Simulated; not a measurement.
The cell is an ordered 8-atom cell of LaIn3N4 on the wurtzite lattice (Cm); cell and atoms were relaxed with r2SCAN. In is surrounded by 4 N at 2.17–2.26 Å; In is surrounded by 4 N at 2.13–2.26 Å; N is surrounded by 3 In at 2.17 Å and 1 La at 2.38 Å; N is surrounded by 4 In at 2.24–2.26 Å; In is surrounded by 4 N at 2.14–2.24 Å; La is surrounded by 4 N at 2.31–2.39 Å; N is surrounded by 2 In at 2.13–2.14 Å and 2 La at 2.31 Å; N is surrounded by 3 In at 2.19 Å and 1 La at 2.39 Å.

Space group Cm (No. 8). a = 13.313 Å, b = 3.673 Å, c = 6.359 Å, α = 90.00°, β = 118.31°, γ = 90.00°
```tsv
atom	site	symmetry	x	y	z
In	2a	m	0.5065	0.5000	0.6784
In	2a	m	0.7465	0.0000	0.0846
N	2a	m	0.6917	0.5000	0.8781
N	2a	m	0.9390	0.0000	0.2777
In	2a	m	0.9930	0.5000	0.1565
La	2a	m	0.7467	0.5000	0.5722
N	2a	m	0.6758	0.0000	0.3238
N	2a	m	0.9507	0.5000	0.7788
```

3 runs of the program on this cell differ in the functional (and in the settings that go with it). Levels are in eV from each run's valence top; v1 is the last filled band, c1 the first empty one.

Run A, mean stress +2.8 GPa (compression positive):
```tsv
point	v5	v3	v1	c1	c2	c3
Γ	-0.88	-0.51	-0.41	-0.02	2.57	3.02
C	-1.81	-0.86	-0.27	3.40	3.68	3.98
Y₂	-1.16	-0.60	-0.38	1.68	2.28	3.17
M₂	-1.17	-0.58	-0.35	1.95	2.56	3.46
D	-1.60	-1.17	-0.03	2.50	3.10	3.88
A	-1.19	-0.90	-0.01	2.23	2.49	3.44
```

Run B, mean stress -1.1 GPa (compression positive):
```tsv
point	v5	v3	v1	c1	c2	c3
Γ	-1.03	-0.46	-0.35	0.84	3.72	4.19
C	-1.90	-1.02	-0.31	4.61	4.85	5.38
Y₂	-1.28	-0.61	-0.37	2.72	3.38	4.43
M₂	-1.18	-0.65	-0.32	3.00	3.70	4.83
D	-1.66	-1.25	-0.11	3.63	4.17	5.21
A	-1.30	-0.96	0.00	3.36	3.60	4.81
```

Run C, mean stress 0.0 GPa (compression positive):
```tsv
point	v5	v3	v1	c1	c2	c3
Γ	-0.92	-0.51	-0.40	0.23	2.96	3.38
C	-1.84	-0.89	-0.27	3.78	4.07	4.45
Y₂	-1.19	-0.59	-0.38	1.99	2.61	3.57
M₂	-1.18	-0.57	-0.34	2.26	2.91	3.89
D	-1.62	-1.19	-0.03	2.86	3.47	4.32
A	-1.22	-0.89	0.00	2.58	2.82	3.87
```

Task: Match the runs to PBE, r2SCAN, HSE06.

Result: A is PBE, B is HSE06, C is r2SCAN. In order of the gap: PBE none (overlap 0.02), r2SCAN 0.23, HSE06 0.84 eV. The stress vanishes for r2SCAN, which relaxed the cell.

No spin polarisation. The prototype was imposed, so other structures may be more stable.

No spin-orbit coupling is included; it can move band edges with weight on the heavy atoms by tenths of an eV.

The program warns that its thresholds are loose for a hybrid's stress.

Gaps or overlaps of about a tenth of an eV are at the limit of these meshes: between the points read a gap can be smaller or closed.

The meshes of the hybrids are coarse, so their gaps aren't converged to the digits shown.

Wall-clock times with 8 atoms in the input: PBE band structure, 15 s; r2SCAN single point, 32 s; r2SCAN relaxation, 50 s; PBE relaxation, 69 s; HSE06 single point, 2.6 min. They ran on 4 threads of Intel Xeon Platinum 8488C (Sapphire Rapids). Launch command: `dft run input.yaml --threads 4 --pin off --max-ram 6451MiB --backend cpu --events-out ev --progress --plain --runs-dir out`. Each time covers all that its run computed. The hosts were shared, and the program was a development build.
